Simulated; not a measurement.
Input deck for the program, then the block of the output on the nuclei.

The cell is an entry of the Crystallography Open Database (COD), relaxed with PBE at fixed cell and then changed (volume scaled by 1.02, ions relaxed).

```yaml
crystal:
  lattice:
    - [2.5165567739, -2.8789409493, 0.0]
    - [2.5165567739, 2.8789409493, 0.0]
    - [0.0, 0.0, 11.1936445303]
  atoms:
    - { symbol: Sn, position: [6.44665e-05, -6.44665e-05, -0.014181399] }
    - { symbol: Sn, position: [-6.44665e-05, 6.44665e-05, 0.485818601] }
    - { symbol: Sn, position: [0.499678216, 0.500321784, 0.271170967] }
    - { symbol: Sn, position: [0.500321784, 0.499678216, 0.771170967] }
    - { symbol: O, position: [0.9998128415, 0.5000024962, 0.378505216] }
    - { symbol: O, position: [0.0001871585, 0.4999975038, 0.878505216] }
    - { symbol: O, position: [0.4999975038, 0.0001871585, 0.378505216] }
    - { symbol: O, position: [0.5000024962, 0.9998128415, 0.878505216] }
kpoints:
  mp_grid: { grid: [8, 8, 3] }
scf:
  occupations: { method: fermi_dirac, width: 0.02 }
hamiltonian:
  xc: pbe
  pseudopotentials: { kind: paw }
output:
  forces: true
  stress: true
  populations: true
  efg:
    quadrupole_moments_barn: { Sn: -0.132, O: -0.02558 }
    contact_densities: true
  write_density: true
  write_potential: true
  elf: true
  volumetric_format: npy
relax:
  f_tol: 0.02
  max_steps: 60
```

The quadrupole moment typed for Sn is that of the 23.9 keV Mössbauer state of ¹¹⁹Sn; the ground state has I = 1/2 and no quadrupole moment.

```sh
dft run input.yaml --threads 1 --pin off --max-ram 3072MiB --backend cpu --events-out ev --progress --plain --runs-dir out
```

The run relaxes the ions first, and the block belongs to the relaxed positions.

Of the output, the block on the nuclei alone is shown; the set-up, the SCF iterations, energies, forces and stress are cut.

```
--- PAW observables at the nuclei: V_zz in 10²¹ V/m², potentials from the cell's mean, atoms counted from 1 ---
  atom   1  Sn V_zz =   -17.913407   η = 0.3202   by run symmetry: allowed   C_q = +57.1750 MHz
            electrostatic potential = -8170.932677 V   contact ρ = 1236430.099555 e/Å³
  atom   2  Sn V_zz =   -17.913407   η = 0.3202   by run symmetry: allowed   C_q = +57.1750 MHz
            electrostatic potential = -8170.932677 V   contact ρ = 1236430.099555 e/Å³
  atom   3  Sn V_zz =   -17.913644   η = 0.3202   by run symmetry: allowed   C_q = +57.1758 MHz
            electrostatic potential = -8170.932506 V   contact ρ = 1236430.109124 e/Å³
  atom   4  Sn V_zz =   -17.913644   η = 0.3202   by run symmetry: allowed   C_q = +57.1758 MHz
            electrostatic potential = -8170.932506 V   contact ρ = 1236430.109124 e/Å³
  atom   5  O  V_zz =    -4.844993   η = 0.5331   by run symmetry: allowed   C_q = +2.9967 MHz
            electrostatic potential = -623.696640 V   contact ρ = 2159.442576 e/Å³
  atom   6  O  V_zz =    -4.844993   η = 0.5331   by run symmetry: allowed   C_q = +2.9967 MHz
            electrostatic potential = -623.696640 V   contact ρ = 2159.442576 e/Å³
  atom   7  O  V_zz =    -4.844993   η = 0.5331   by run symmetry: allowed   C_q = +2.9967 MHz
            electrostatic potential = -623.696640 V   contact ρ = 2159.442576 e/Å³
  atom   8  O  V_zz =    -4.844993   η = 0.5331   by run symmetry: allowed   C_q = +2.9967 MHz
            electrostatic potential = -623.696640 V   contact ρ = 2159.442576 e/Å³
```

The relaxation (4 steps) took 72 s of wall time (68 s of CPU time) and 0.6 GiB at its peak, on 1 thread of Intel Xeon 6975P-C (Granite Rapids) (x86_64; 16 cores open to the job, memory cap 3.0 GiB, no GPU), a shared host with a load of 0.5 a core.

Without spin–orbit coupling (the program notes it for Sn) the gradients can shift by some per cent, and by up to a factor of two, as the program warns. The database positions were far from equilibrium, so the relaxed structure may not be the compound's real one.
